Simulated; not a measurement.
**HfS2, before and after**

Recipe of this trial structure of HfS2: close-packed anion layers stacked AB, repeated with a shift to C, with sites between them filled layer by layer (R-3m, No. 166) (elements of the layers in order: S S). Its size is a rough estimate.

start.cif

```cif
data_structure
_symmetry_space_group_name_H-M 'P 1'
_symmetry_Int_Tables_number 1
_cell_length_a 6.0023
_cell_length_b 6.0023
_cell_length_c 6.0023
_cell_angle_alpha 35.563
_cell_angle_beta 35.563
_cell_angle_gamma 35.563
_cell_volume 65.37
loop_
_atom_site_label
_atom_site_type_symbol
_atom_site_fract_x
_atom_site_fract_y
_atom_site_fract_z
_atom_site_occupancy
Hf1 Hf 0.50000 0.50000 0.50000 1
S1 S 0.74372 0.74372 0.74372 1
S2 S 0.25628 0.25628 0.25628 1
```

These are results of DFT PBE+D3(BJ), scalar-relativistic, plane waves, PAW, not measurements. Cutoff 420 eV, Gaussian smearing, Γ-centred meshes. Cell and atoms relax first on a coarse mesh and then on a converged one. In between, the cell is made exact in the group found at 0.06 Å. The steps can't lower the symmetry of their start. No spin polarisation.

end.cif

```cif
data_structure
_symmetry_space_group_name_H-M 'P 1'
_symmetry_Int_Tables_number 1
_cell_length_a 6.2646
_cell_length_b 6.2646
_cell_length_c 6.2646
_cell_angle_alpha 33.508
_cell_angle_beta 33.508
_cell_angle_gamma 33.508
_cell_volume 66.74
loop_
_atom_site_label
_atom_site_type_symbol
_atom_site_fract_x
_atom_site_fract_y
_atom_site_fract_z
_atom_site_occupancy
Hf1 Hf 0.50000 0.50000 0.50000 1
S1 S 0.75136 0.75136 0.75136 1
S2 S 0.24864 0.24864 0.24864 1
```

The symmetry stays R-3m (No. 166). The end has the cadmium chloride type. The volume per atom grows by 2.1 %, from 21.8 to 22.2 Å³. The shortest distance goes from 2.60 Å (Hf–S) to 2.54 Å (Hf–S). The energy falls by about 0.05 eV/atom (the start's value is from the coarse mesh).

- Volume per atom: 22.2 Å³
- Density: 6.0 g/cm³
- Formation energy: −1.602 eV/atom
- Gap on the 9×9×9 mesh of the 3-atom cell: 0.84 eV

Formation energies are uncorrected and refer to the elements' standard structures at the same level. A negative formation energy is needed for stability but isn't enough: competing phases decide.

The last run used Gaussian smearing of 0.02 eV. These runs have no spin–orbit coupling, which can matter for Hf. Kohn–Sham gaps at this level usually fall short of measured ones. A later test with randomly moved atoms came back to the same energy, though modes that don't fit the test's cell weren't probed. In all, the 3 runs took 25 s on 1 thread of Intel(R) Xeon(R) 6975P-C (Granite Rapids) (shared host).
